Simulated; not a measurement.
# B started in the widest void in spinel ZnAl2O4, 57 atoms, charge 0, part 2 of 2

unnamed code, PAW.

### Step 3. HSE06 single point

The input, in.yaml:

```yaml
crystal:
  lattice:
    - [8.090807, 0.000000, 0.000000]
    - [0.000000, 8.090807, 0.000000]
    - [0.000000, 0.000000, 8.090807]
  atoms:
    - { symbol: Zn, position: [0.884389, 0.358776, 0.350788], spin: 0.125 }
    - { symbol: Zn, position: [0.372160, 0.874537, 0.376148] }
    - { symbol: Zn, position: [0.372244, 0.365892, 0.879780] }
    - { symbol: Zn, position: [0.127814, 0.125480, 0.121987] }
    - { symbol: Zn, position: [0.878307, 0.869966, 0.872397] }
    - { symbol: Zn, position: [0.649200, 0.636139, 0.116351] }
    - { symbol: Zn, position: [0.623939, 0.121014, 0.627973] }
    - { symbol: Zn, position: [0.120280, 0.629500, 0.627954] }
    - { symbol: Al, position: [0.500673, 0.997361, 0.000973] }
    - { symbol: Al, position: [0.748897, 0.246497, 0.994269] }
    - { symbol: Al, position: [0.757349, 0.997701, 0.242709] }
    - { symbol: Al, position: [0.002880, 0.497642, 0.997356] }
    - { symbol: Al, position: [0.253453, 0.746613, 0.002114] }
    - { symbol: Al, position: [0.999241, 0.998013, 0.499461] }
    - { symbol: Al, position: [0.472899, 0.497960, 0.527199], spin: 0.125 }
    - { symbol: Al, position: [0.245732, 0.243253, 0.501010] }
    - { symbol: Al, position: [0.250849, 0.495724, 0.251516] }
    - { symbol: Al, position: [0.501803, 0.234969, 0.257828], spin: 0.125 }
    - { symbol: Al, position: [0.742182, 0.760683, 0.498736] }
    - { symbol: Al, position: [0.248235, 0.997714, 0.751938] }
    - { symbol: Al, position: [0.748596, 0.499809, 0.749590] }
    - { symbol: Al, position: [0.005712, 0.748661, 0.251274] }
    - { symbol: Al, position: [0.998099, 0.248810, 0.746667] }
    - { symbol: Al, position: [0.499113, 0.752212, 0.754661] }
    - { symbol: O, position: [0.513606, 0.006060, 0.236528] }
    - { symbol: O, position: [0.737070, 0.213695, 0.221839], spin: 0.125 }
    - { symbol: O, position: [0.512940, 0.233068, 0.017345] }
    - { symbol: O, position: [0.735234, 0.007939, 0.003189] }
    - { symbol: O, position: [0.025732, 0.512522, 0.230679] }
    - { symbol: O, position: [0.241736, 0.731024, 0.237374] }
    - { symbol: O, position: [0.017606, 0.733680, 0.013020] }
    - { symbol: O, position: [0.242138, 0.511202, 0.015195] }
    - { symbol: O, position: [0.012651, 0.012642, 0.735257] }
    - { symbol: O, position: [0.232627, 0.233346, 0.737015] }
    - { symbol: O, position: [0.012371, 0.233875, 0.510454] }
    - { symbol: O, position: [0.233641, 0.010219, 0.516363] }
    - { symbol: O, position: [0.266636, 0.261257, 0.265070] }
    - { symbol: O, position: [0.490737, 0.467771, 0.294475], spin: 0.125 }
    - { symbol: O, position: [0.478181, 0.256165, 0.497938], spin: 0.125 }
    - { symbol: O, position: [0.252165, 0.482157, 0.490318] }
    - { symbol: O, position: [0.509679, 0.513426, 0.748071] }
    - { symbol: O, position: [0.734989, 0.734336, 0.733799] }
    - { symbol: O, position: [0.502078, 0.739490, 0.522021] }
    - { symbol: O, position: [0.705405, 0.528025, 0.510122], spin: 0.125 }
    - { symbol: O, position: [0.777931, 0.781635, 0.263149] }
    - { symbol: O, position: [0.996960, 0.987260, 0.264852] }
    - { symbol: O, position: [0.982711, 0.762307, 0.487223] }
    - { symbol: O, position: [0.763694, 0.989538, 0.486487] }
    - { symbol: O, position: [0.762867, 0.264422, 0.758393] }
    - { symbol: O, position: [0.985003, 0.484228, 0.758276] }
    - { symbol: O, position: [0.987218, 0.261629, 0.982548] }
    - { symbol: O, position: [0.769297, 0.482732, 0.974774] }
    - { symbol: O, position: [0.263065, 0.762098, 0.767579] }
    - { symbol: O, position: [0.483751, 0.985219, 0.766600] }
    - { symbol: O, position: [0.489623, 0.761441, 0.988129] }
    - { symbol: O, position: [0.264832, 0.982792, 0.987565] }
    - { symbol: B, position: [0.676269, 0.497481, 0.325266], spin: 0.125 }
  symmetry: { detect: false }
kpoints:
  mp_grid: { grid: [1, 1, 1], shift: [0.25, 0.25, 0.25] }
hamiltonian:
  xc: hse06
magnetization:
  spin_polarized: true
scf:
  occupations: { method: fermi_dirac, width: 0.01 }
output:
  forces: true
  eigenvalues: true
  populations: true
  eigenstates: { kpoints: [[0.25, 0.25, 0.25]], e_range: [-6.0, 6.0], localisation: true }
```

On the command line:

```console
$ dft run in.yaml --threads 8 --pin off --max-ram 13300MiB --runs-dir r --events-out ev --progress --plain
```

The program printed:

```text
Pseudopotentials: kind: paw
Functional definition: HSE06
  parameter a = 0.25
  parameter omega = 0.11/bohr
  exchange = pbe_x - a*pbe_x_sr(omega) + a*exact_x_sr(omega)
  correlation = pbe_c
Crystal: 57 atoms, lattice volume = 529.634 Å³
Basis set: ecut = 420 eV, 10395 PW (Γ), exchange–correlation on 120×120×120 points (8 copies of the dense FFT grid, shifted against one another)
Bands: 227, of which v1, the nominal top of the filled ones, is band 170 counted from 1 (169 counted from 0)
Symmetry: 1 space group operations
k-points: 1
Non-local potential: Zn, projectors of the file, l = 0: 2, l = 1: 2, l = 2: 3, l = 3: 1
Non-local potential: Al, projectors of the file, l = 0: 2, l = 1: 2, l = 2: 1
Non-local potential: O, projectors of the file, l = 0: 2, l = 1: 2, l = 2: 1
Non-local potential: B, projectors of the file, l = 0: 2, l = 1: 2, l = 2: 1
PAW form: soft (Blöchl's): semilocal exchange-correlation on the pseudo side does not see the compensation charge
PAW frozen core: Zn, regenerated for the run's functional, and the local potential with it (the file was generated under x = pbe(κ = 0.804, μ = 0.2195149727645171), c = pbe(β = 0.06672455060314922))
PAW frozen core: Al, regenerated for the run's functional, and the local potential with it (the file was generated under x = pbe(κ = 0.804, μ = 0.2195149727645171), c = pbe(β = 0.06672455060314922))
PAW frozen core: O, regenerated for the run's functional, and the local potential with it (the file was generated under x = pbe(κ = 0.804, μ = 0.2195149727645171), c = pbe(β = 0.06672455060314922))
PAW frozen core: B, regenerated for the run's functional, and the local potential with it (the file was generated under x = pbe(κ = 0.804, μ = 0.2195149727645171), c = pbe(β = 0.06672455060314922))
PAW one-centre angular grid: Zn, 590 points (default); XC on 64 Gauss nodes
PAW one-centre angular grid: Al, 110 points (default); XC on 64 Gauss nodes
PAW one-centre angular grid: O, 110 points (default); XC on 96 Gauss nodes
PAW one-centre angular grid: B, 110 points (default); XC on 64 Gauss nodes
Initial density: superposition of atomic densities (chi_scale 0.1, normalization cell, long waves kept (reshape's long-wave potential 0.30 eV rms))
Starting moments: Σ|m| = 1 μB on 8 of 57 sites
Initial wavefunctions: pseudopotential atomic-orbital guess
Functional: x = pbe(κ = 0.804, μ = 0.2195149727645171), c = pbe(β = 0.06672455060314922), warm-up for x = pbe(κ = 0.804, μ = 0.2195149727645171) + 0.25 (exact − pbe) at short range (hse, ω = 0.20786987370883472 Å⁻¹), c = pbe(β = 0.06672455060314922); HSE06 as pw.x's `hse` composes it (authors' and Libxc's form: `xc: wpbeh`)
iter 1 solved again at ethr=2.02e-2 eV; its pass at ethr=1.00e-1 eV (dr2=6.85e1 eV) is discarded
SCF iter   1: F=—  HF=-53547.478004 eV  |F-HF|=—  |Δ(HF+E_count)|=         —  Δρ=6.28e-2 (↑6.26e-2 ↓6.28e-2)  dr2=6.85e1  dr2_m=1.65e-1  M=0.998 μB ∫|m|=1.038 μB  β_m=0.30  ethr=2.02e-2  ⟨swp⟩=2.0  Hψ=2459  notcnv=0
preconditioner: auto → none  [insulator: Δε(μ)=0.135 eV  Ē_g=17.238 eV  σ=0.010 eV  W_gap=1.00  n_scr=146 (ndim 8)  ℏωp=29.7 eV  f_vac=0.000  D(μ)=0.24/eV (n_scr^D=0)]
SCF iter   2: F=—  HF=-53526.064912 eV  |F-HF|=—  |Δ(HF+E_count)|=    2.14e1  Δρ=2.81e-2 (↑2.79e-2 ↓2.81e-2)  dr2=1.16e1  dr2_m=8.11e-2  M=1.000 μB ∫|m|=1.051 μB  β_m=0.30  ethr=2.02e-2  ⟨swp⟩=3.0  Hψ=982  notcnv=0
SCF iter   3: F=—  HF=-53524.586582 eV  |F-HF|=—  |Δ(HF+E_count)|=    1.48e0  Δρ=1.25e-2 (↑1.25e-2 ↓1.23e-2)  dr2=1.27e0  dr2_m=3.95e-2  M=1.000 μB ∫|m|=1.042 μB  β_m=0.30  ethr=3.43e-3  ⟨swp⟩=6.0  Hψ=1407  notcnv=0
SCF iter   4: F=—  HF=-53524.417430 eV  |F-HF|=—  |Δ(HF+E_count)|=   1.69e-1  Δρ=7.14e-3 (↑6.99e-3 ↓7.14e-3)  dr2=5.34e-1  dr2_m=2.43e-2  M=1.000 μB ∫|m|=1.045 μB  β_m=0.30  ethr=3.75e-4  ⟨swp⟩=6.0  Hψ=1390  notcnv=0  defer=1
iter 5 solved again at ethr=7.56e-6 eV; its pass at ethr=1.57e-4 eV (dr2=2.56e-2 eV) is discarded
SCF iter   5: F=—  HF=-53524.482247 eV  |F-HF|=—  |Δ(HF+E_count)|=   6.48e-2  Δρ=2.18e-3 (↑2.18e-3 ↓1.93e-3)  dr2=2.59e-2  dr2_m=1.35e-2  M=1.000 μB ∫|m|=1.049 μB  β_m=0.30  ethr=7.56e-6  ⟨swp⟩=9.0  Hψ=2226  notcnv=0  defer=1
SCF iter   6: F=—  HF=-53524.494740 eV  |F-HF|=—  |Δ(HF+E_count)|=   1.25e-2  Δρ=1.99e-3 (↑1.99e-3 ↓1.70e-3)  dr2=2.14e-2  dr2_m=7.65e-3  M=1.000 μB ∫|m|=1.052 μB  β_m=0.30  ethr=7.56e-6  ⟨swp⟩=6.0  Hψ=1484  notcnv=0
SCF iter   7: F=—  HF=-53524.503938 eV  |F-HF|=—  |Δ(HF+E_count)|=   9.20e-3  Δρ=1.07e-3 (↑1.07e-3 ↓9.75e-4)  dr2=1.69e-3  dr2_m=4.33e-3  M=1.000 μB ∫|m|=1.055 μB  β_m=0.30  ethr=6.31e-6  ⟨swp⟩=5.0  Hψ=1046  notcnv=0  defer=1
Mixer restart at iter 7: flushing history
spin-set hold released at iteration 7 (site moments contracting): the magnetisation degrees of freedom join the quasi-Newton model from the next iteration; the mixer history was flushed
[... 3 lines left out ...]
SCF 1 stopped early in 10 iterations: F = -53524.512483 eV  dr2 = 1.32e-5
Initial density: handed on by an earlier stage of this run
Starting moments: Σ|m| = 1 μB on 8 of 57 sites; this step starts from the density that it was given
Initial wavefunctions: those handed on with the density
Functional: x = pbe(κ = 0.804, μ = 0.2195149727645171) + 0.25 (exact − pbe) at short range (hse, ω = 0.20786987370883472 Å⁻¹), c = pbe(β = 0.06672455060314922); HSE06 as pw.x's `hse` composes it (authors' and Libxc's form: `xc: wpbeh`)
Exchange kernel: α = 0.2500, screened, ω = 0.2079 Å⁻¹, Wigner–Seitz truncation, v(0) = 785.7326 eV·Å³, q-mesh 1×1×1, nearest image of the exchange supercell L = 8.09 Å, pair-density grid 40×40×40, without the augmentation charges, whose exchange is taken in its separable form (sized by the pseudopotential files, 54×54×54 at the most)
Frozen-core exchange: fock
[... 1 line left out ...]
preconditioner: auto → none  [insulator: Δε(μ)=1.995 eV  Ē_g=18.602 eV  σ=0.010 eV  W_gap=1.00  n_scr=146 (ndim 8)  ℏωp=29.7 eV  f_vac=0.000  D(μ)=0.00/eV (n_scr^D=0)]
[... 5 lines left out ...]
  Residual-converged pass: ⟨swp⟩=3.0  Hψ=1125  notcnv=0  max |occ|·‖R‖ = 4.3e-6 eV (tolerance 6.7e-6 eV)  dr2=5.71e-5  dr2_m=2.21e-6  dr2_onsite=3.34e-5  max |Δocc| = 0.0e0
hybrid outer 1: dexx = +1.671e-1 eV, tail = 5.22e-4 eV
[... 1 line left out ...]
preconditioner: auto → none  [insulator: Δε(μ)=2.083 eV  Ē_g=18.486 eV  σ=0.010 eV  W_gap=1.00  n_scr=146 (ndim 8)  ℏωp=29.7 eV  f_vac=0.001  D(μ)=0.00/eV (n_scr^D=0)]
[... 1 line left out ...]
SCF iter   3: F=—  HF=-53529.536525 eV  |F-HF|=—  |Δ(HF+E_count)|=   1.59e-7  Δρ=7.78e-6 (↑7.78e-6 ↓7.18e-6)  dr2=6.76e-7  dr2_m=4.23e-8  M=1.000 μB ∫|m|=1.112 μB  β_m=0.56  ethr=3.21e-9  ⟨swp⟩=5.0  Hψ=1009  notcnv=0  defer=5
SCF iter   4: F=—  HF=-53529.536524 eV  |F-HF|=—  |Δ(HF+E_count)|=   4.12e-7  Δρ=5.71e-6 (↑5.53e-6 ↓5.71e-6)  dr2=3.41e-7  dr2_m=2.06e-8  M=1.000 μB ∫|m|=1.112 μB  β_m=0.50  ethr=1.72e-10  ⟨swp⟩=6.0  Hψ=1504  notcnv=0  defer=1
SCF iter   5: F=—  HF=-53529.536524 eV  |F-HF|=—  |Δ(HF+E_count)|=   7.50e-8  Δρ=3.18e-6 (↑3.10e-6 ↓3.18e-6)  dr2=9.49e-8  dr2_m=7.76e-9  M=1.000 μB ∫|m|=1.112 μB  β_m=0.63  ethr=9.86e-11  ⟨swp⟩=4.0  Hψ=849  notcnv=0  defer=17
SCF iter   6: F=—  HF=-53529.536524 eV  |F-HF|=—  |Δ(HF+E_count)|=   5.17e-9  Δρ=6.34e-7 (↑6.34e-7 ↓6.09e-7)  dr2=2.16e-9  dr2_m=1.06e-9  M=1.000 μB ∫|m|=1.112 μB  β_m=0.65  ethr=2.78e-11  ⟨swp⟩=8.0  Hψ=1312  notcnv=0
SCF iter   7: F=—  HF=-53529.536524 eV  |F-HF|=—  |Δ(HF+E_count)|=  9.09e-10  Δρ=2.78e-7 (↑2.78e-7 ↓2.52e-7)  dr2=3.17e-10  dr2_m=2.24e-10  M=1.000 μB ∫|m|=1.112 μB  β_m=0.68  ethr=1.90e-12 (applied; sched 1.00e-12)  ⟨swp⟩=5.0  Hψ=806  notcnv=0
SCF iter   8: F=-53529.536524 eV  HF=-53529.536524 eV  |F-HF|=4.37e-11  |Δ(HF+E_count)|=  3.78e-10  Δρ=1.06e-7 (↑1.06e-7 ↓9.12e-8)  dr2=7.82e-11  dr2_m=2.64e-11  M=1.000 μB ∫|m|=1.112 μB  ethr=1.92e-12 (applied; sched 1.00e-12)  ⟨swp⟩=6.0  Hψ=812  notcnv=0
SCF 3 converged in 8 iterations: F = -53529.536524 eV  dr2 = 7.82e-11
  Residual-converged pass: ⟨swp⟩=3.0  Hψ=991  notcnv=0  max |occ|·‖R‖ = 1.8e-7 eV (tolerance 2.7e-7 eV)  dr2=8.69e-11  dr2_m=2.85e-11  dr2_onsite=9.59e-12  max |Δocc| = 0.0e0
[... from here the SCF cycle lines were not kept, up to the last twenty ...]
hybrid outer 2: dexx = +1.439e-5 eV, tail = 8.78e-8 eV, Δε = 3.43e-3 eV (about 5.40e-5 eV left of the loop's levels), ΔF = 8.25e-3 eV/Å (tail 1.03e-3)
SCF iter   1: F=—  HF=-53529.536523 eV  |F-HF|=—  |Δ(HF+E_count)|=         —  Δρ=6.41e-7 (↑6.41e-7 ↓6.39e-7)  dr2=4.87e-9  dr2_m=2.20e-10  M=1.000 μB ∫|m|=1.112 μB  β_m=0.30  ethr=1.30e-10  ⟨swp⟩=12.5  Hψ=1253  notcnv=0
preconditioner: auto → none  [insulator: Δε(μ)=2.084 eV  Ē_g=18.486 eV  σ=0.010 eV  W_gap=1.00  n_scr=146 (ndim 8)  ℏωp=29.7 eV  f_vac=0.001  D(μ)=0.00/eV (n_scr^D=0)]
SCF iter   2: F=—  HF=-53529.536523 eV  |F-HF|=—  |Δ(HF+E_count)|=   3.83e-9  Δρ=5.43e-7 (↑5.39e-7 ↓5.43e-7)  dr2=2.78e-9  dr2_m=1.83e-10  M=1.000 μB ∫|m|=1.112 μB  β_m=0.53  ethr=2.69e-12 (applied; sched 1.30e-12)  ⟨swp⟩=7.0  Hψ=1144  notcnv=0  defer=3
SCF iter   3: F=—  HF=-53529.536523 eV  |F-HF|=—  |Δ(HF+E_count)|=  1.46e-10  Δρ=1.39e-7 (↑1.39e-7 ↓1.34e-7)  dr2=1.99e-10  dr2_m=1.98e-11  M=1.000 μB ∫|m|=1.112 μB  β_m=0.53  ethr=1.92e-12 (applied; sched 1.00e-12)  ⟨swp⟩=4.5  Hψ=808  notcnv=0
SCF iter   4: F=-53529.536523 eV  HF=-53529.536523 eV  |F-HF|=2.91e-11  |Δ(HF+E_count)|=  1.31e-10  Δρ=5.75e-8 (↑5.75e-8 ↓5.36e-8)  dr2=3.83e-11  dr2_m=4.29e-12  M=1.000 μB ∫|m|=1.112 μB  ethr=1.88e-12 (applied; sched 1.00e-12)  ⟨swp⟩=3.5  Hψ=797  notcnv=0
SCF 4 converged in 4 iterations: F = -53529.536523 eV  dr2 = 3.83e-11
  Residual-converged pass: ⟨swp⟩=3.0  Hψ=844  notcnv=0  max |occ|·‖R‖ = 2.5e-7 eV (tolerance 2.7e-7 eV)  dr2=4.40e-11  dr2_m=5.24e-12  dr2_onsite=2.47e-11  max |Δocc| = 0.0e0
hybrid outer 3: dexx = +3.282e-9 eV, tail = 1.53e-10 eV, Δε = 3.68e-5 eV (about 1.83e-6 eV left of the loop's levels), ΔF = 1.86e-4 eV/Å (tail 3.15e-5)
NSCF: frozen V_eff on 1 k-points
this state was not tested for a lower state beside it, because the functional holds exact exchange (a hybrid, or Hartree-Fock), whose exchange loop this test does not read (fock_operator); the stability check (scf.self_checks: high) cannot read this state: a pseudopotential is PAW: the check reads norm-conserving sets alone
hybrid SCF converged: 3 outer / 18 inner (+10 warm-up), last move |dexx| = 3.28e-9 eV, tail = 1.53e-10 eV
Magnetization: 1.0000 μB (170.0000 up, 169.0000 down)
Absolute magnetization: 1.1304 μB (∫|ρ↑−ρ↓|, with the PAW one-centre terms)
Spin contamination: 0.0080 ħ² per cell (⟨S²⟩ above its minimum at these occupations)
Per-site moments (μB) at R_I (Å): [(0.02908474287144934, 0.8001055603232964), (0.0002813160816793194, 0.7925693850915584), (2.1159747991135697e-5, 0.7923332286010754), (9.688849600137798e-5, 0.7942725282609931), (9.352514043513606e-5, 0.7940974470049538), (0.029634674375947842, 0.8010336362624119), (0.0002916249595716414, 0.7927448804665957), (2.607885057969744e-5, 0.7923784572148261), (4.67198489 [...]
Free energy (F): -53529.536523 eV
Harris-Foulkes:  -53529.536523 eV  (|F-HF|=2.91e-11)
Internal energy: -53529.536523 eV  (E = F + TS)
E sigma→0 (E₀):  -53529.536523 eV
Fermi energy:    12.378097 eV
--- Per-component energies (eV) ---
  E_band       = -13.737682
  E_kinetic    = 7287.837476
  E_local      = -24762.325287  (includes V_loc(G=0)·N_el)
  E_nonlocal   = 6642.661440
  E_hartree    = 10012.869024
  E_xc         = -3347.301295
  E_vxc        = -3191.957287  (∫ρ·V_xc dr)
  E_exx        = -1043.517807  (= α·E_x^exact, valence–valence)
  E_paw        = -27103.962837  (= ΣΔE_a)
  E_vpaw       = -3928.733819  (= ΣTr[D̂ρ^β])
  E_aug_tail   = 0.076759  (compensation charges beyond the density's cutoff)
  E_ewald      = -21219.416087
  E_core_change = 3.542092  (= ΣΔE_core)
  E_smearing   = -0.000000  (= −TS)
  E_closure    = -0.000002  (closes the sum)
  Σ components = -53529.536523   (vs F -53529.536523, Δ=-7.28e-12)
--- Forces (eV/Å), atoms counted from 1 ---
  atom   1  Zn     0.02859723     0.01136816    -0.11357529
  atom   2  Zn     0.00260655    -0.00371175    -0.00749919
  atom   3  Zn     0.01306389     0.01793390     0.01423946
  atom   4  Zn     0.00417198    -0.02344490    -0.00334309
  atom   5  Zn     0.00743761     0.02284085     0.00220041
  atom   6  Zn     0.10730481    -0.01338965    -0.02993334
  atom   7  Zn     0.00387556     0.00590457    -0.00843278
  atom   8  Zn    -0.00774658    -0.01748519    -0.01632586
  atom   9  Al     0.01761218     0.00848870     0.00816247
  atom  10  Al     0.00397975     0.00104757     0.06499240
  atom  11  Al     0.00850241    -0.00465977    -0.00357090
  atom  12  Al    -0.02635891     0.00031536     0.03372163
  atom  13  Al    -0.02311192    -0.01161486     0.00595823
  atom  14  Al     0.00219057    -0.00651501    -0.02683202
  atom  15  Al     0.12166104    -0.00787667    -0.12074267
  atom  16  Al     0.01908872    -0.00821132     0.00966130
  atom  17  Al    -0.08030250     0.00759287    -0.01037726
  atom  18  Al     0.03381724     0.05770444    -0.02130038
  atom  19  Al     0.02884375    -0.05407909    -0.05457503
  atom  20  Al     0.00108809     0.00078096    -0.00355069
  atom  21  Al     0.00151114    -0.01413165     0.07280213
  atom  22  Al    -0.05856357     0.00459895    -0.00104484
  atom  23  Al     0.00163642     0.00916615     0.02180323
  atom  24  Al    -0.01946343     0.00436755    -0.01982333
  atom  25  O      0.07949984     0.15843854    -0.13565364
  atom  26  O     -0.02142334    -0.28368591    -0.08027234
  atom  27  O      0.10645394    -0.14167930     0.07497582
  atom  28  O     -0.14009646     0.10447474     0.10494829
  atom  29  O      0.16014301     0.07637300    -0.07568603
  atom  30  O     -0.11806953    -0.11701110    -0.11812511
  atom  31  O      0.12084155    -0.12975013     0.10353393
  atom  32  O     -0.10867789     0.12068652     0.10742312
  atom  33  O      0.12548654     0.11124180    -0.12717122
  atom  34  O     -0.12343314    -0.12208146    -0.12037733
  atom  35  O      0.10779558    -0.10913743     0.14225517
  atom  36  O     -0.12997628     0.13786236     0.12657514
  atom  37  O      0.09662705     0.09641614     0.12622077
  atom  38  O     -0.10640746    -0.05484372     0.05250310
  atom  39  O     -0.16462044     0.07611071    -0.07666609
  atom  40  O      0.20402307    -0.10361291    -0.04880061
  atom  41  O      0.05607787     0.10565523    -0.20291675
  atom  42  O     -0.12347617    -0.09955432    -0.09730641
  atom  43  O      0.08528509    -0.07275756     0.17528642
  atom  44  O     -0.04764716     0.06428151     0.11301326
  atom  45  O      0.07929405     0.27898673     0.02635918
  atom  46  O     -0.11604260    -0.10072885     0.14304654
  atom  47  O     -0.08355885     0.14037137    -0.10093556
  atom  48  O      0.12912025    -0.16399691    -0.06885055
  atom  49  O      0.11523495     0.11819408     0.12007406
  atom  50  O     -0.11777597    -0.11730526     0.10091333
  atom  51  O     -0.10958368     0.13135264    -0.12960255
  atom  52  O      0.07962972    -0.07105933    -0.16733947
  atom  53  O      0.12440767     0.12284243     0.12533897
  atom  54  O     -0.11875819    -0.13837514     0.12756807
  atom  55  O     -0.13308551     0.10984955    -0.11427491
  atom  56  O      0.13300457    -0.11524369    -0.13266368
  atom  57  B     -0.23157228     0.00080992     0.23383475
  max |Σ_I F_I| component: 1.62e-4 eV/Å
--- Band table (eV) ---
  k-point 0 ↑: bands = [... 157 lower levels ..., "5.6785", "5.7456", "5.7603", "5.7900", "5.8313", "5.8383", "5.9638", "6.0091", "6.0508", "6.2203", "6.2720", "9.4419", "11.3389", "13.4228", "14.7122", "14.7287", "14.9869", "15.2432", "15.3771", "15.6102", "15.8520", "16.1981", "16.3166", "16.4883", ... 46 higher levels ...]
  k-point 0 ↓: bands = [... 157 lower levels ..., "5.6912", "5.7643", "5.7855", "5.8105", "5.8621", "5.8920", "5.9843", "6.0353", "6.0632", "6.2400", "6.2890", "9.9567", "13.4259", "13.5562", "14.7423", "14.9222", "15.0040", "15.3266", "15.4642", "15.7132", "15.8967", "16.2472", "16.4218", "16.5552", ... 46 higher levels ...]
--- Löwdin populations: 57 sites ---
  site symbol       q [e]    m [muB]
     0     Zn     10.4889     0.0388
     1     Zn     10.4397     0.0001
[... 4 atoms left out ...]
     6     Zn     10.4397     0.0001
[... 7 atoms left out ...]
    14     Al      1.7117    -0.0024
[... 2 atoms left out ...]
    17     Al      1.7215     0.0037
[... 7 atoms left out ...]
    25      O      6.9260     0.0524
[... 11 atoms left out ...]
    37      O      6.6808     0.0555
    38      O      6.9356     0.0011
[... 4 atoms left out ...]
    43      O      6.6780     0.0546
[... 12 atoms left out ...]
    56      B      3.5287     0.6365
  spilling = 0.008052 (of n_electrons = 339.000000)
```

Wall time 1.8 min (8 threads of Intel Xeon 6975P-C, shared host); peak memory 2.8 GiB.

At the single k point (¼, ¼, ¼) the filled levels end at 11.339 eV and the empty ones begin at 13.423 eV, a spacing of 2.08 eV.

Frontier states and how far they spread:

| level (eV) | spin | filling | atoms sharing it | main element | its share | largest atom |
| --- | --- | --- | --- | --- | --- | --- |
| 0.00 | up | 1.00 | 5.1 | B | 0.40 | B57 (0.40) |
| 2.08 | up | 0.00 | 47.0 | O | 0.57 | – |
| 2.09 | down | 0.00 | 42.2 | O | 0.55 | – |
| 2.22 | down | 0.00 | 10.6 | O | 0.43 | B57 (0.24) |

On these atoms HSE06 leaves forces up to 0.33 eV/Å (on B57), as they were relaxed at another level of theory (and may have been on other k points).

Largest Löwdin moments: B57 +0.64, O38 +0.06, O44 +0.05, O45 +0.05, O26 +0.05, Zn6 +0.04.

### Step 4. Outcome

The summary covers parts 1 to 2.

```
             level                     time  top filled to lowest empty (eV)  moment (μB)
PBEsol, relaxation     47 s (8 CPU threads)                             0.72         1.00
             HSE06  1.8 min (8 CPU threads)                             2.08         1.00
```

```
            quantity                              value
          relaxation  12 recorded steps, 7.26 eV gained
       largest shift                       1.10 Å (B57)
largest local moment                      +0.64 μB on B
```

**Reading.** The relaxation lowers the energy by 7.26 eV; the largest shift is 1.10 Å (B57). At the same k points, PBEsol gives a spacing 1.37 eV smaller than the 2.08 eV of HSE06. In a defect cell this spacing can involve defect levels, so it need not be the gap.
